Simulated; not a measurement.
All numbers below come from DFT PBE, scalar-relativistic, plane waves, PAW, and for the lanthanide a 4f-in-core norm-conserving potential. Settings: cutoff 690 eV, Γ-centred meshes spaced at most about 0.3 Å⁻¹ (2π included), Gaussian smearing. No spin polarisation in the final relaxations.

These are static total energies at zero pressure.

Compare these two cells of TbBr3, each relaxed at this level.

A.

```yaml
crystal:
  lattice:
    - [-3.15262, 3.15262, 3.15262]
    - [3.15262, -3.15262, 3.15262]
    - [3.15262, 3.15262, -3.15262]
  atoms:
    - { symbol: Tb, position: [0.00000, 0.00000, 0.00000] }
    - { symbol: Br, position: [0.00000, 0.50000, 0.50000] }
    - { symbol: Br, position: [0.50000, 0.00000, 0.50000] }
    - { symbol: Br, position: [0.50000, 0.50000, 0.00000] }
```

B.

```yaml
crystal:
  lattice:
    - [4.71334, 0.00000, 0.00000]
    - [0.00000, 4.71334, 0.00000]
    - [0.00000, 0.00000, 4.71334]
  atoms:
    - { symbol: Tb, position: [0.00000, 0.00000, 0.00000] }
    - { symbol: Br, position: [0.00000, 0.50000, 0.50000] }
    - { symbol: Br, position: [0.50000, 0.00000, 0.50000] }
    - { symbol: Br, position: [0.50000, 0.50000, 0.00000] }
```

**Question.** Which would you expect to be lower, and how large is the difference?

**Answer.** B is lower, by 201 meV/atom. A has space group Im-3m (No. 229), 31.3 Å³/atom and a gap of 0.26 eV on its mesh; B has space group Pm-3m (No. 221), 26.2 Å³/atom and a gap of 0.41 eV. Counting Br atoms around Tb (those within 1.25 times the shortest such distance or 1.15 times the sum of covalent radii), A has Tb 6 and B has Tb 12. The denser one is the lower, and pressure would at first widen the difference. In A, around Tb lie 6 Br at 3.15 Å; Br has 2 Tb at 3.15 Å and 4 Br at 3.15 Å. In B, Tb has 12 Br at 3.33 Å; Br is surrounded by 4 Tb at 3.33 Å and 8 Br at 3.33 Å. Both come from invented guesses. A third cell relaxed alike, in I4/mmm, lies 210 meV/atom below the lower of the two.

Kohn–Sham gaps at this level usually fall short of measured ones. Cells relaxed within their symmetry can be saddle points.

The lanthanide is trivalent by construction, without f bands, f moments or other valences.

Run times: 3 of the runs behind this (PBE cell relaxation; inputs of 4 atoms) took 50 s to 3.1 min of wall time each, on one thread of Arm Neoverse N1. Launch command: `dft run input.yaml --threads 1 --pin off --max-ram 2560MiB --backend cpu --events-out ev --progress --plain --runs-dir out`. The hosts were shared, so the times are rough. The program was a development build.
